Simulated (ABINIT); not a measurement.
CeO:

```
CELL_PARAMETERS angstrom
0.00000 2.63318 2.63318
2.63318 0.00000 2.63318
2.63318 2.63318 0.00000
ATOMIC_POSITIONS crystal
Ce 0.00000 0.00000 0.00000
O 0.25000 0.25000 0.25000
```

The cell comes from a database or a generator and needn't be the stable form of this composition.

Base run:

- Program: ABINIT 10.8.3 (patched build)
- Functional: PBE
- Potentials or basis: unnamed-code PAW PBE default generated set, frozen core
- Cutoff: 435 eV
- k mesh: 6 × 6 × 6
- Occupations: gaussian, width 0.05 eV
- Spin: collinear spin, ferromagnetic start
- Starting moments: [1.0, 0.0] μB
- Hubbard terms: Ce f U = 8 eV

Its results: band gap on the k mesh none (metal or under the smearing width); pressure 27.2 GPa; net moment 1.86 μB per cell; site moments Ce +1.28; O +0.00 μB.

Question: The run is repeated on the same cell with these changes: functional from PBE to LDA. What comes out?

Answer: Band gap on the k mesh none (metal or under the smearing width); pressure 18.0 GPa; net moment 1.11 μB per cell; site moments Ce +1.00; O -0.02 μB.

LDA binds more tightly than PBE, so the same cell stands under less pressure.

Caveats: the magnetic or orbital state may not be the lowest; spin-orbit coupling is left out, which moves the levels of the heavy elements; the atomic spheres overlap; the PAW data sets were made with another functional, which shifts forces and pressure a little (some runs).

Wall-clock times with 2 atoms in the input: LDA+U single point, 30 s; PBE+U single point, 65 s. They ran on one thread of Arm Neoverse V2. Launch command: `abinit run.abi > log 2>&1`. The times give a sense of scale, and aren't a controlled comparison. The hosts were shared with other jobs.
